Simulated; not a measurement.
A generator proposed this cell of Sc2GaN3.

```cif
data_structure
_symmetry_space_group_name_H-M 'P3m1'
_symmetry_Int_Tables_number 156
_cell_length_a 3.4394
_cell_length_b 3.4394
_cell_length_c 8.4248
_cell_angle_alpha 90.000
_cell_angle_beta 90.000
_cell_angle_gamma 120.000
_cell_volume 86.31
loop_
_atom_site_label
_atom_site_type_symbol
_atom_site_symmetry_multiplicity
_atom_site_Wyckoff_symbol
_atom_site_fract_x
_atom_site_fract_y
_atom_site_fract_z
_atom_site_occupancy
Sc1 Sc 1 b 0.33333 0.66667 0.00000 1
Sc2 Sc 1 c 0.66667 0.33333 0.66667 1
Ga1 Ga 1 a 0.00000 0.00000 0.33333 1
N1 N 1 c 0.66667 0.33333 0.91667 1
N2 N 1 a 0.00000 0.00000 0.58333 1
N3 N 1 b 0.33333 0.66667 0.25000 1
```

The calculation used DFT PBE, scalar-relativistic, plane waves, PAW. Settings: cutoff 420 eV, Γ-centred mesh 6×6×2 on the computed 6-atom cell, Gaussian smearing of 0.10 eV; no spin polarisation.

Formation energies are uncorrected and refer to the elements' standard structures at the same level (N₂ as a molecule).

Problem. Estimate its pressure, forces and energy as it stands.

Solution. The pressure is -5.9 GPa (the mean over three directions, positive in compression), the largest force is 0.88 eV/Å, and the energy is −1.13 eV/atom against the elements. The shortest distance is 2.11 Å.

Problem. Is it a good guess?

Solution. A good one: relaxing gains about 0.03 eV/atom in 8 ionic steps and ends at −1.159 eV/atom on the finer mesh. The symmetry stays P3m1 (No. 156). The volume per atom shrinks by 4.9 %, from 14.4 to 13.7 Å³. The shortest distance goes from 2.11 Å (Ga–N and Sc–N) to 1.97 Å (Ga–N). Conventional cell: a = 3.379 Å, c = 8.301 Å. Sc on its first site has 4 N at 2.08–2.13 Å; Ga is surrounded by 4 N at 1.97–2.05 Å; N on its first site is surrounded by 4 Sc at 2.08–2.12 Å; 3 more sites not described.

The last run used a 12×12×4 mesh (in the run's order of axes) for its 6-atom cell and Gaussian smearing of 0.02 eV. The relaxation can't lower the symmetry of the start, and the grade says only how near the guess is to its own end. A structure relaxed within its symmetry needn't be a true minimum. Another cell of Sc2GaN3 relaxed alike, in P6_3mc, lies 48 meV/atom lower, so this cell isn't the stable form at this level.

Wall times, where recorded: PBE single point (6 atoms), 8.4 s; PBE cell relaxation (3 runs, 6 to 12 atoms), 47 s to 6.1 min each. They ran on one thread of Intel Xeon at 2.5 GHz (Skylake/Cascade Lake). Launch command: `dft run input.yaml --threads 1 --pin off --max-ram 2560MiB --backend cpu --events-out ev --progress --plain --runs-dir out`. The times give a sense of scale, and aren't a controlled comparison. The hosts were shared, and the program was a development build.
